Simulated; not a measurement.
# A plane-wave run on ZrNi₂

Input file of the program:

```yaml
crystal:
  lattice:
    - [-0.000125, 3.373768, 3.373453]
    - [3.374733, 0.001046, 3.372282]
    - [3.376433, 3.374298, -0.000655]
  atoms:
    - { symbol: Zr, position: [0.036508, 0.010875, 0.988902] }
    - { symbol: Zr, position: [0.249789, 0.242789, 0.286278] }
    - { symbol: Ni, position: [0.665929, 0.593907, 0.571949] }
    - { symbol: Ni, position: [0.099468, 0.599149, 0.69053] }
    - { symbol: Ni, position: [0.629717, 0.583615, 0.150677] }
    - { symbol: Ni, position: [0.650952, 0.134425, 0.601335] }
kpoints:
  mp_grid: { grid: [5, 5, 5], shift: [0.0, 0.0, 0.0] }
magnetization:
  spin_polarized: false
scf:
  occupations: { method: fermi_dirac }
  lower_state_search: "off"
  max_iter: 200
hamiltonian:
  pseudopotentials: { kind: paw }
  xc: r2scan
basis:
  ecutwfc: 500
  fft_grid_basis: typed
output:
  forces: true
  stress: true
  eigenvalues: true
  bader: true
  populations: true
  elf: true
  write_potential: true
  volumetric_format: npy
  dos:
    e_range: [-12, 8]
    de: 0.05
    projected: { site_lists: { Ni: [Ni], Zr: [Zr] } }
checkpoint:
  read: saved_state
```

The saved state is an earlier solution for the same cell, perhaps on another mesh. 

Excerpt of what it printed:

```
SCF iter   1: F=-31772.0857 eV  Δρ=4.29e-3  dr2=9.98e-3  dr2_τ=6.68e-3
SCF iter   2: F=-31772.0732 eV  Δρ=6.44e-3  dr2=2.31e-2  dr2_τ=4.47e-4  recentre
SCF iter   3: F=-31772.0933 eV  Δρ=1.80e-3  dr2=1.18e-3  dr2_τ=1.28e-4
SCF iter   4: F=-31772.0935 eV  Δρ=1.36e-3  dr2=7.77e-4  dr2_τ=4.37e-5
SCF iter   5: F=-31772.0941 eV  Δρ=4.12e-4  dr2=1.06e-4  dr2_τ=1.86e-6
SCF iter   6: F=-31772.0941 eV  Δρ=3.79e-4  dr2=8.07e-5  dr2_τ=3.35e-6
SCF iter   7: F=-31772.0940 eV  Δρ=5.40e-4  dr2=1.68e-4  dr2_τ=2.08e-6
SCF iter   8: F=-31772.0941 eV  Δρ=2.57e-4  dr2=3.65e-5  dr2_τ=3.28e-7
SCF iter   9: F=-31772.0942 eV  Δρ=1.73e-4  dr2=1.71e-5  dr2_τ=8.59e-8
SCF iter  10: F=-31772.0942 eV  Δρ=2.92e-5  dr2=3.82e-7  dr2_τ=2.64e-8
SCF iter  11: F=-31772.0942 eV  Δρ=2.36e-5  dr2=3.00e-7  dr2_τ=5.60e-9
SCF iter  12: F=-31772.0942 eV  Δρ=1.65e-5  dr2=1.67e-7  dr2_τ=2.66e-9
SCF iter  13: F=-31772.0942 eV  Δρ=8.58e-6  dr2=4.82e-8  dr2_τ=4.62e-10
Free energy (F): -31772.0942 eV
Harris-Foulkes:  -31772.0942 eV  (|F-HF|=4.23e-8)
Internal energy: -31771.9387 eV  (E = F + TS)
E sigma→0 (E₀):  -31772.0164 eV
Entropy (-TS):   -0.1555 eV (-25.916 meV/atom)
Fermi energy:    19.3191 eV
--- Per-component energies (eV) ---
  E_band       = -1269.8959
  E_kinetic    = 1815.9357
  E_local      = -17013.3457  (includes V_loc(G=0)·N_el)
  E_nonlocal   = 2709.4082
  E_hartree    = 7226.3939
  E_xc         = -636.2736
  E_vxc        = -905.8105  (∫ρ·V_xc dr)
  E_paw        = -12511.0537  (= ΣΔE_a)
  E_vpaw       = -2390.2500  (= ΣTr[D̂ρ^β])
  E_aug_tail   = 0.0010  (compensation charges beyond the density's cutoff)
  E_vtau       = 61.3645  (kinetic-family band-sum trace: ∫τ·v_τ [+ j·A + Jᵃ·Aᵃ] dr)
  E_ewald      = -13361.4747
  E_core_change = -1.5298  (= ΣΔE_core)
  E_smearing   = -0.1555  (= −TS)
--- Stress (GPa, compression-positive) ---
       22.5170       3.9548       1.4881
        3.9548      23.2083      -2.4992
        1.4881      -2.4992      23.6240
  P = ⅓ Tr σ = 23.1164 GPa (231.164 kbar)
--- Bader charges: 6 sites ---
  site symbol  charge [e]  shift [e]
     0     Zr      1.3615     0.0000
     1     Zr      1.3695     0.0000
     2     Ni     -0.6813     0.0001
     3     Ni     -0.6966     0.0001
     4     Ni     -0.6577     0.0000
     5     Ni     -0.6955     0.0000
```

Origin: a cell with some sites substituted, so it need not be a known compound. Caveats: no spin polarisation, so a magnetic state may lie lower; the k mesh is coarse if the cell is a metal; atoms or cell far from equilibrium.

The run behind this (6 atoms in its input) took 2.9 min of wall time on 2 threads (processor not recorded). The program was a development build.
